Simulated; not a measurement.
This TiW2N3 structure is the end of a relaxation. The cell was found from a structure generator's guess, not taken from experiment.

Method: DFT PBE, scalar-relativistic, plane waves, PAW. Cutoff 420 eV, Γ-centred mesh, Gaussian smearing, no spin polarisation.

```
Ti W N
1.0
     2.48377    1.43401    2.81400
    -2.48377    1.43401    2.81400
     0.00000   -2.86802    2.81400
Ti W N
1 2 3
Direct
  0.50000 0.50000 0.50000
  0.16892 0.16892 0.16892
  0.83108 0.83108 0.83108
  0.66600 0.00000 0.33400
  0.00000 0.33400 0.66600
  0.33400 0.66600 0.00000
```

Energies over the elements count from the elements' standard structures at the same level (N₂ as a molecule), with no fitted energy shifts.

Q: What space group does it have?

A: R32 (No. 155), with Ti and W ordered on tungsten carbide sites. Conventional cell: a = 4.968 Å, c = 8.442 Å. Ti is surrounded by 6 N at 2.17 Å and 8 W at 2.79–2.87 Å; W has 6 N at 2.16–2.19 Å, 4 Ti at 2.79–2.87 Å and 4 W at 2.85–2.87 Å; N is surrounded by 4 W at 2.16–2.19 Å and 2 Ti at 2.17 Å.

Q: How far does it lie from the elements in energy?

A: −0.77 eV/atom. A negative formation energy is needed for stability but isn't enough: competing phases decide.

Q: Is it a metal?

A: Yes, bands cross the Fermi level on the 12×12×12 mesh.

The last run used a 12×12×12 mesh for its 6-atom cell and Gaussian smearing of 0.10 eV. Spin–orbit coupling, which can matter for W, is left out. Symmetry constrained the relaxation, so the result can be a saddle point.

Wall times with 6 atoms in the input, where recorded: PBE single point, 71 s; PBE cell relaxation (2 runs), 5.9 to 6 min each. They ran on one thread of Intel Xeon at 2.5 GHz (Skylake/Cascade Lake). Launch command: `dft run input.yaml --threads 1 --pin off --max-ram 2560MiB --backend cpu --events-out ev --progress --plain --runs-dir out`. Each time covers all that its run computed. The hosts were shared, so the times are rough. The program was a development build.
